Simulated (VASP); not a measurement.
Wanted: the native input for a VASP 6.6.1 run.

```yaml
Task: single point
Functional: PBEsol
Potentials_or_basis: VASP PAW PBE potentials, release 64 (Er, N)
Cutoff: 520 eV
k_mesh: 7 × 7 × 7
Occupations: gaussian, width 0.05 eV
Spin: collinear spin, typed start
Starting_moments: "[3.0, 0.0] μB"
Hubbard_terms: Er f U = 2.0 eV, J = 0.9 eV
Dipole_correction: no
LDAUTYPE: 1
Hund's_J: 0.9
Further_INCAR_settings: ALGO = Normal; EDIFF = 1e-07; NBANDS = 24
```

The structure of ErN lies in POSCAR:

```
ErN
1.0
    0.0000000000      2.4240521300      2.4240521300
    2.4240521300      0.0000000000      2.4240521300
    2.4240521300      2.4240521300      0.0000000000
Er N
1 1
Direct
    0.5000000000      0.5000000000      0.5000000000
    0.0000000000      0.0000000000      0.0000000000
```

The cell comes from a database or a generator and needn't be the stable form of this composition.

The input as run:

INCAR

```
SYSTEM = ErN
PREC = Accurate ; ENCUT = 520
EDIFF = 1E-7 ; ISMEAR = 0
SIGMA = 0.05 ; LREAL = .False.
LASPH = .True. ; NELM = 150
ALGO = Normal ; ISIF = 2
LWAVE = .False. ; LCHARG = .False.
ISPIN = 2 ; MAGMOM = 3 0
LORBIT = 11 ; LMAXMIX = 6
LDAU = .True. ; LDAUTYPE = 1
LDAUL = 3 -1 ; LDAUU = 2 0
LDAUJ = 0.9 0 ; LDAUPRINT = 1
GGA = PS ; NBANDS = 24
```

KPOINTS

```
Automatic mesh
0
Gamma
  7 7 7
  0 0 0
```

Potentials or basis: VASP PAW PBE potentials, release 64 (Er, N).

Command:

```bash
$ cat potpaw_PBE.64/Er/POTCAR potpaw_PBE.64/N/POTCAR > POTCAR
$ mpirun -np 1 vasp_std > vasp.out
```

Results of the run:

- Pressure: -6.1 GPa
- Band gap on the k mesh: none (metal or under the smearing width)
- Net moment: 3.02 μB per cell
- Site moments: Er +2.87; N +0.07 μB
- Valence electrons inside the program's atomic spheres: Er 19.54; N 3.63

Caveat: the magnetic or orbital state may not be the lowest; the PAW data sets were made with another functional, which shifts forces and pressure a little; spin-orbit coupling is left out, which moves the levels of the heavy elements.

Wall time 4.2 min on 1 thread of AMD EPYC 7R43 64-Core Processor (Zen 3), on a shared host, peak memory 0.16 GiB.
